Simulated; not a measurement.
# Cu3Ni: a closer look at a trial structure

Aim: for this structure of Cu3Ni, repeat the electronic structure at other levels of theory.

Method: DFT PBE, scalar-relativistic, plane waves, PAW, unless a step names another level.

### 1 The system as given

Symmetry: Pm-3m, No. 221, cubic system. Conventional cell: a = 3.596 Å, b = 3.596 Å, c = 3.596 Å, α = 90.00°, β = 90.00°, γ = 90.00°. Cu (site symmetry 4/mmm) is surrounded by 8 Cu at 2.54 Å and 4 Ni at 2.54 Å. Around Ni (site symmetry m-3m) lie 12 Cu at 2.54 Å.

As a file:

```cif
data_structure
_symmetry_space_group_name_H-M 'Pm-3m'
_symmetry_Int_Tables_number 221
_cell_length_a 3.5961
_cell_length_b 3.5961
_cell_length_c 3.5961
_cell_angle_alpha 90.000
_cell_angle_beta 90.000
_cell_angle_gamma 90.000
_cell_volume 46.50
loop_
_atom_site_label
_atom_site_type_symbol
_atom_site_symmetry_multiplicity
_atom_site_Wyckoff_symbol
_atom_site_fract_x
_atom_site_fract_y
_atom_site_fract_z
_atom_site_occupancy
Cu1 Cu 3 c 0.00000 0.50000 0.50000 1
Ni1 Ni 1 a 0.00000 0.00000 0.00000 1
```

The cell was relaxed beforehand at this level, from a database cell with other species swapped in; it needn't be the stable form of this composition. At a tolerance of 0.05 Å it has space group Pm-3m (No. 221); it has 11.63 Å³/atom, an uncorrected energy of +0.02 eV/atom over the elements and, on its mesh, gap none (metal).

### 2 Level of theory: r2SCAN

input.yaml

```yaml
crystal:
  lattice:
    - [3.5961086565, 0.0, 0.0]
    - [0.0, 3.5961086565, 0.0]
    - [0.0, 0.0, 3.5961086565]
  atoms:
    - { symbol: Cu, position: [0.0, 0.5, 0.5] }
    - { symbol: Cu, position: [0.5, 0.0, 0.5] }
    - { symbol: Cu, position: [0.5, 0.5, 0.0] }
    - { symbol: Ni, position: [0.0, 0.0, 0.0] }
basis:
  ecutwfc: 500
kpoints:
  mp_grid: { grid: [14, 14, 14] }
  band_path:
    path:
      - [[0.0, 0.0, 0.0], [0.0, 0.5, 0.0], [0.5, 0.5, 0.0], [0.0, 0.0, 0.0], [0.5, 0.5, 0.5], [0.0, 0.5, 0.0]]
      - [[0.5, 0.5, 0.5], [0.5, 0.5, 0.0]]
    npoints: 14
hamiltonian:
  xc: r2scan
scf:
  occupations: { method: gaussian, width: 0.1 }
  n_extra_bands: 10
output:
  forces: true
  stress: true
  eigenvalues: true
  populations: true
  dos: { projected: true, de: 0.02, nscf_kmesh: { grid: [17, 17, 17] } }
  bader: true
  write_density: true
  write_potential: true
  elf: true
  volumetric_format: npy
```

Run with:

```bash
$ dft run input.yaml --threads 1 --pin off --max-ram 2560MiB --backend cpu --events-out ev --progress --plain --runs-dir out
```

The program printed:

```text
Warning: RAYON_NUM_THREADS=1 ignored (pool sized by the plan → 1); use --threads N
scf.n_extra_bands = 10 over 38 filled bands (N_el = 75.0): the run solves 48 bands
Engine: dft, aarch64-unknown-linux-gnu
Pseudopotentials: kind: paw
Pseudopotential: Cu, paw, valence charge 19, recommended cutoff 500 eV (meta_gga), Cu.paw
Pseudopotential: Ni, paw, valence charge 18, recommended cutoff 500 eV (meta_gga), Ni.paw
Functional definition: r2SCAN
  parameter k0 = 0.174
  parameter k1 = 0.065
  parameter a1 = 4.9479
  exchange = r2scan_x(k0 = k0, k1 = k1, a1 = a1)
  correlation = r2scan_c
Crystal: 4 atoms, lattice volume = 46.505 Å³
Basis set: ecut = 500 eV, 1189 PW (Γ), exchange–correlation on 108×108×108 points (64 copies of the dense FFT grid, shifted against one another)
Bands: 48, of which v1, the nominal top of the filled ones, is band 38 counted from 1 (37 counted from 0)
Symmetry: 48 space group operations
Space group: Pm-3m (ITA 221), of the structure as read, at distance tolerance 3.6e-5 Å
k-points: 120 of 2744
Non-local potential: Cu, projectors of the file, l = 0: 3, l = 1: 2, l = 2: 3, l = 3: 1
Non-local potential: Ni, projectors of the file, l = 0: 3, l = 1: 2, l = 2: 3, l = 3: 1
PAW form: soft (Blöchl's): semilocal exchange-correlation on the pseudo side does not see the compensation charge
PAW frozen core: Cu, regenerated for the run's functional (the file was generated under x = pbe(κ = 0.804, μ = 0.2195149727645171), c = pbe(β = 0.06672455060314922))
PAW frozen core: Ni, regenerated for the run's functional (the file was generated under x = pbe(κ = 0.804, μ = 0.2195149727645171), c = pbe(β = 0.06672455060314922))
PAW one-centre angular grid: Cu, 590 points (default); XC on 160 Gauss nodes
PAW one-centre angular grid: Ni, 590 points (default); XC on 160 Gauss nodes
Initial density: superposition of atomic densities (neutral atoms: chi_scale 0, normalization atom), corrected by the library's trained network
Initial wavefunctions: pseudopotential atomic-orbital guess
Functional: x = r2scan, c = r2scan; τ floored in thin density (d = 2e-4 eV/Å³)
SCF iter   1: F=—  HF=-25738.852965 eV  |F-HF|=—  |Δ(HF+E_count)|=         —  Δρ=4.04e-2  dr2=4.42e-1  dr2_τ=4.17e-2  ethr=1.77e-3  ⟨swp⟩=5.0  Hψ=19025  notcnv=0  defer=114
preconditioner: auto → Kerker (q_TF=auto, 2.955 Å⁻¹)  [metal: Δε(μ)=0.009 eV  Ē_g=12.337 eV  σ=0.100 eV  W_gap=0.05  n_scr=18 (ndim 8)  ℏωp=35.7 eV  f_vac=0.000  D(μ)=1.57/eV (n_scr^D=18)]
SCF iter   2: F=—  HF=-25738.866669 eV  |F-HF|=—  |Δ(HF+E_count)|=   1.37e-2  Δρ=1.97e-2  dr2=1.03e-1  dr2_τ=5.16e-3  ethr=5.90e-4  ⟨swp⟩=2.4  Hψ=10141  notcnv=0  defer=513
SCF iter   3: F=—  HF=-25738.851841 eV  |F-HF|=—  |Δ(HF+E_count)|=   1.48e-2  Δρ=1.98e-2  dr2=1.42e-1  dr2_τ=5.24e-4  ethr=1.38e-4  ⟨swp⟩=2.0  Hψ=9559  notcnv=0  defer=513
SCF iter   4: F=—  HF=-25738.843463 eV  |F-HF|=—  |Δ(HF+E_count)|=   8.38e-3  Δρ=1.05e-2  dr2=3.25e-2  dr2_τ=2.49e-4  ethr=1.38e-4  ⟨swp⟩=2.0  Hψ=7305  notcnv=0  defer=513
SCF iter   5: F=—  HF=-25738.837614 eV  |F-HF|=—  |Δ(HF+E_count)|=   5.85e-3  Δρ=4.08e-3  dr2=5.47e-3  dr2_τ=9.47e-5  ethr=4.33e-5  ⟨swp⟩=1.6  Hψ=6193  notcnv=0  defer=513
SCF iter   6: F=—  HF=-25738.837786 eV  |F-HF|=—  |Δ(HF+E_count)|=   1.72e-4  Δρ=1.66e-3  dr2=1.05e-3  dr2_τ=7.59e-6  ethr=7.29e-6  ⟨swp⟩=2.0  Hψ=7524  notcnv=0  defer=513
SCF iter   7: F=—  HF=-25738.837774 eV  |F-HF|=—  |Δ(HF+E_count)|=   1.20e-5  Δρ=8.37e-4  dr2=2.60e-4  dr2_τ=1.35e-6  ethr=1.39e-6  ⟨swp⟩=1.3  Hψ=5311  notcnv=0  defer=513
SCF iter   8: F=—  HF=-25738.837767 eV  |F-HF|=—  |Δ(HF+E_count)|=   6.72e-6  Δρ=9.02e-5  dr2=3.44e-6  dr2_τ=3.18e-8  ethr=3.46e-7  ⟨swp⟩=1.3  Hψ=5359  notcnv=0  defer=513
SCF iter   9: F=—  HF=-25738.837757 eV  |F-HF|=—  |Δ(HF+E_count)|=   1.07e-5  Δρ=7.66e-5  dr2=2.01e-6  dr2_τ=1.17e-8  ethr=4.59e-9  ⟨swp⟩=2.0  Hψ=8891  notcnv=0  defer=513
SCF iter  10: F=—  HF=-25738.837757 eV  |F-HF|=—  |Δ(HF+E_count)|=   2.88e-7  Δρ=5.73e-5  dr2=1.19e-6  dr2_τ=5.04e-9  ethr=2.68e-9  ⟨swp⟩=2.0  Hψ=5510  notcnv=0  defer=513
SCF iter  11: F=-25738.837757 eV  HF=-25738.837757 eV  |F-HF|=3.86e-9  |Δ(HF+E_count)|=   3.97e-8  Δρ=5.59e-6  dr2=1.01e-8  dr2_τ=4.98e-11  ethr=1.33e-10  ⟨swp⟩=11.8  Hψ=41868  notcnv=0
SCF 1 converged in 11 iterations: F = -25738.837757 eV  dr2 = 1.01e-8
NSCF: frozen V_eff on 86 k-points
NSCF: frozen V_eff on 165 k-points
SCF converged after 11 iterations
Free energy (F): -25738.837757 eV
Harris-Foulkes:  -25738.837757 eV  (|F-HF|=3.86e-9)
Internal energy: -25738.829024 eV  (E = F + TS)
E sigma→0 (E₀):  -25738.833391 eV
Entropy (-TS):   -0.008733 eV (-2.183 meV/atom)
Fermi energy:    16.499388 eV
--- Per-component energies (eV) ---
  E_band       = -1470.244298
  E_kinetic    = 1182.103303
  E_local      = -15665.822898  (includes V_loc(G=0)·N_el)
  E_nonlocal   = 1830.569295
  E_hartree    = 6839.138359
  E_xc         = -329.053261
  E_vxc        = -489.160969  (∫ρ·V_xc dr)
  E_paw        = -6682.614966  (= ΣΔE_a)
  E_vpaw       = -2041.629845  (= ΣTr[D̂ρ^β])
  E_aug_tail   = 0.000626  (compensation charges beyond the density's cutoff)
  E_vtau       = 35.404933  (kinetic-family band-sum trace: ∫τ·v_τ [+ j·A + Jᵃ·Aᵃ] dr)
  E_ewald      = -12911.946091
  E_core_change = -1.203393  (= ΣΔE_core)
  E_smearing   = -0.008733  (= −TS)
  E_closure    = 0.000000  (closes the sum)
  Σ components = -25738.837757   (vs F -25738.837757, Δ=0.00e0)
--- Forces (eV/Å), atoms counted from 1 ---
  atom   1  Cu     0.00000000     0.00000000     0.00000000
  atom   2  Cu     0.00000000    -0.00000000     0.00000000
  atom   3  Cu     0.00000000     0.00000000     0.00000000
  atom   4  Ni    -0.00000000     0.00000000     0.00000000
  max |Σ_I F_I| component: 2.38e-28 eV/Å
--- Stress (GPa, compression-positive) ---
       -6.974784      -0.000000       0.000000
        0.000000      -6.974784      -0.000000
        0.000000      -0.000000      -6.974784
  P = ⅓ Tr σ = -6.9748 GPa (-69.748 kbar)
--- Band table (eV; the first three rows and the last of 120) ---
  k-point 0: bands = ["-99.6937", "-99.6788", "-99.6788", "-89.5431", "-55.5530", "-55.5530", "-55.5530", "-55.4905", "-55.4905", "-55.4905", "-55.4717", "-55.4717", "-55.4717", "-48.4771", "-48.4771", "-48.4771", "7.1623", "11.6691", "11.9367", "11.9367", "12.3296", "12.3296", "12.3296", "13.8893", "13.8893", "13.8893", "14.6240", "14.6240", "15.0544", "15.2263", "15.2263", "15.2263", "16.0219", "16.0219", "16.3594", "16.3594", "16.3594", "18.5486", "18.5486", "18.5486", "24.7099", "24.7099", "24.8501", "30.6611", "30.6611", "30.6611", "31.0719", "31.0719"]
  k-point 1: bands = ["-99.6935", "-99.6790", "-99.6788", "-89.5431", "-55.5525", "-55.5525", "-55.5521", "-55.4906", "-55.4906", "-55.4905", "-55.4727", "-55.4721", "-55.4721", "-48.4772", "-48.4771", "-48.4771", "7.2279", "11.6890", "11.9442", "11.9700", "12.3465", "12.3477", "12.3477", "13.8711", "13.9006", "13.9006", "14.6046", "14.6279", "15.0368", "15.1532", "15.1532", "15.2263", "15.9953", "16.0085", "16.2696", "16.2696", "16.3583", "18.1722", "18.7463", "18.7463", "24.7318", "24.8125", "25.2769", "30.3527", "30.3527", "30.3915", "30.7984", "31.0208"]
  k-point 2: bands = ["-99.6930", "-99.6795", "-99.6788", "-89.5431", "-55.5510", "-55.5510", "-55.5494", "-55.4911", "-55.4911", "-55.4906", "-55.4755", "-55.4731", "-55.4731", "-48.4774", "-48.4771", "-48.4771", "7.4235", "11.7338", "11.9695", "12.0670", "12.3963", "12.4023", "12.4023", "13.8176", "13.9320", "13.9320", "14.5479", "14.6386", "14.9487", "14.9487", "14.9841", "15.2265", "15.9025", "15.9711", "16.0789", "16.0789", "16.3553", "17.3275", "19.2507", "19.2507", "24.7990", "24.8783", "26.5373", "29.3900", "29.3900", "29.7258", "30.1249", "31.2624"]
  k-point 119: bands = ["-99.6837", "-99.6837", "-99.6837", "-89.5430", "-55.5896", "-55.5300", "-55.5300", "-55.5300", "-55.4904", "-55.4904", "-55.4634", "-55.4634", "-55.4634", "-48.4779", "-48.4779", "-48.4779", "11.6608", "11.6608", "11.6608", "11.6725", "13.5867", "13.5867", "13.5867", "13.8298", "13.8298", "13.8298", "14.1214", "14.1214", "15.0756", "15.0756", "15.0756", "15.6688", "15.9213", "15.9213", "15.9213", "15.9431", "15.9431", "15.9431", "16.1565", "16.1565", "21.2352", "21.2352", "21.2352", "21.5906", "38.8088", "38.8584", "38.8584", "38.8584"]
--- Löwdin populations: 4 sites ---
  site symbol       q [e]
     0     Cu     18.7934
     1     Cu     18.7934
     2     Cu     18.7934
     3     Ni     17.9218
  spilling = 0.009307 (of n_electrons = 75.000000)
--- Bader charges: 4 sites ---
  site symbol  charge [e]  shift [e]
     0     Cu      0.0235     0.0001
     1     Cu      0.0235     0.0001
     2     Cu      0.0235     0.0001
     3     Ni     -0.0706     0.0004
  estimated error of the sums over rays = 1.1e-4 e
```

Run time: 93 s. Hardware: 1 thread of Arm Neoverse V2, shared host; peak memory 0.61 GiB.

By site:

| atom | Löwdin electrons | Bader charge (e) | Bader volume (Å³) |
| --- | --- | --- | --- |
| Cu1 | 18.79 | +0.02 | 11.5 |
| Cu2 | 18.79 | +0.02 | 11.5 |
| Cu3 | 18.79 | +0.02 | 11.5 |
| Ni4 | 17.92 | -0.07 | 11.9 |

The Löwdin counts miss 0.70 of the 75 electrons, which the atomic orbitals do not span, so they are no charges.

bands.tsv at the labelled points (eV, zero at the Fermi level; the bands nearest the Fermi level):

```tsv
point	band 35	band 36	band 37	band 38	band 39	band 40	band 41	band 42
Γ	-0.14	-0.14	-0.14	2.05	2.05	2.05	8.21	8.21
X	-1.12	-0.74	-0.70	-0.16	7.10	7.10	7.15	7.15
M	-0.93	-0.80	0.04	0.04	0.81	0.98	10.46	10.84
Γ	-0.14	-0.14	-0.14	2.05	2.05	2.05	8.21	8.21
R	-0.58	-0.56	-0.56	-0.56	-0.34	-0.34	4.74	4.74
X	-1.12	-0.74	-0.70	-0.16	7.10	7.10	7.15	7.15
R	-0.58	-0.56	-0.56	-0.56	-0.34	-0.34	4.74	4.74
M	-0.93	-0.80	0.04	0.04	0.81	0.98	10.46	10.84
```

Counts of states by energy window (eV from the Fermi level), total and by projection:

```csv
from,to,total,Cu 4s,Cu 3d,Ni 3d
-8,-7,0.42,0.32,0.01,0.00
-7,-6,0.62,0.44,0.06,0.01
-6,-5,1.07,0.55,0.29,0.05
-5,-4,4.32,0.61,3.08,0.37
-4,-3,8.88,0.16,7.88,0.67
-3,-2,12.69,0.26,11.09,1.11
-2,-1,5.72,0.11,4.60,0.74
-1,0,8.97,0.35,2.31,6.04
0,1,1.13,0.31,0.23,0.34
1,2,1.21,0.30,0.15,0.26
2,3,1.02,0.24,0.08,0.11
3,4,0.79,0.15,0.04,0.05
4,5,0.63,0.13,0.02,0.03
5,6,1.05,0.41,0.04,0.05
```

A further 32 or so states lie below the table's range.

Density in a lattice plane of the grid's cell (edges 3.60 and 3.60 Å, at 0.000 of the third edge), which holds Cu and Ni.

Ten even steps from '0' (0.16 e/Å³) to '9' (70.12 e/Å³):
```
643100000000000000000134
221000000000000000000012
100000000000000000000000
000000000000000000000000
000000000000000000000000
000000000000000000000000
000000000000100000000000
000000000012321000000000
000000000135753100000000
000000000147974100000000
000000000135753100000000
000000000012321000000000
000000000000100000000000
000000000000000000000000
000000000000000000000000
000000000000000000000000
100000000000000000000000
221000000000000000000012
643100000000000000000134
864100000000000000000146
```
Columns run along the first of these edges and rows up along the second, over one cell in 24 and 20 even steps from the bottom left corner. Atoms in the plane (fractional): Cu at (0.50, 0.50), Ni at (0.00, 0.00).

ELF in the same plane.

Values, 12 rows by 12 columns:
```
0.54 0.42 0.26 0.17 0.21 0.25 0.26 0.25 0.21 0.17 0.26 0.42
0.30 0.26 0.19 0.18 0.24 0.21 0.19 0.21 0.24 0.18 0.19 0.26
0.17 0.17 0.18 0.21 0.19 0.17 0.17 0.17 0.19 0.21 0.18 0.17
0.18 0.21 0.24 0.19 0.17 0.22 0.26 0.22 0.17 0.19 0.24 0.21
0.26 0.25 0.21 0.17 0.22 0.48 0.69 0.48 0.22 0.17 0.21 0.25
0.28 0.26 0.19 0.17 0.26 0.69 0.93 0.69 0.26 0.17 0.19 0.26
0.26 0.25 0.21 0.17 0.22 0.48 0.69 0.48 0.22 0.17 0.21 0.25
0.18 0.21 0.24 0.19 0.17 0.22 0.26 0.22 0.17 0.19 0.24 0.21
0.17 0.17 0.18 0.21 0.19 0.17 0.17 0.17 0.19 0.21 0.18 0.17
0.30 0.26 0.19 0.18 0.24 0.21 0.19 0.21 0.24 0.18 0.19 0.26
0.54 0.42 0.26 0.17 0.21 0.25 0.26 0.25 0.21 0.17 0.26 0.42
0.73 0.54 0.30 0.17 0.18 0.26 0.28 0.26 0.18 0.17 0.30 0.54
```
Columns run along the first of these edges and rows up along the second, over one cell in 12 and 12 even steps from the bottom left corner. Atoms in the plane (fractional): Cu at (0.50, 0.50), Ni at (0.00, 0.00).

Both are smooth fields of the valence electrons: close to the nuclei they are not physical.

[end of part 1 of 2]
